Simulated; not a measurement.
Crystal: SO₂, fluorite type, 3 atoms in the cell.

Method: development build, r²SCAN, plane waves, PAW datasets (earlier set, tuned by hand).

Cutoff 1050 eV; k-mesh 12×12×12 Γ-centred; Fermi–Dirac smearing of 0.1 eV; no spin polarisation.

The fit to the energies gives V₀ = 9.673 Å³/atom (a₀ = 4.878 Å), B₀ = 181 GPa, B₀′ = 4.29.

Problem. What pressure does the program print at V = 9.120 Å³/atom, and how far above the lowest computed point (V = 9.715 Å³/atom) does the energy lie?

Solution. 12.06 GPa and 19.67 meV/atom. All points:

```
V (Å³/atom)   a (Å)  E − E(min) (meV/atom)  P (GPa)
      9.120  4.7833                  19.67    12.06
      9.417  4.8347                   3.89     5.13
      9.715  4.8851                   0.00    -0.78
     10.012  4.9344                   6.22    -5.79
     10.310  4.9828                  21.03   -10.05
```

The stress includes the program's correction for the finite plane-wave basis.

This cubic structure is a model: it isn't the usual form of the substance at ambient conditions, and such phases are metastable or hypothetical.
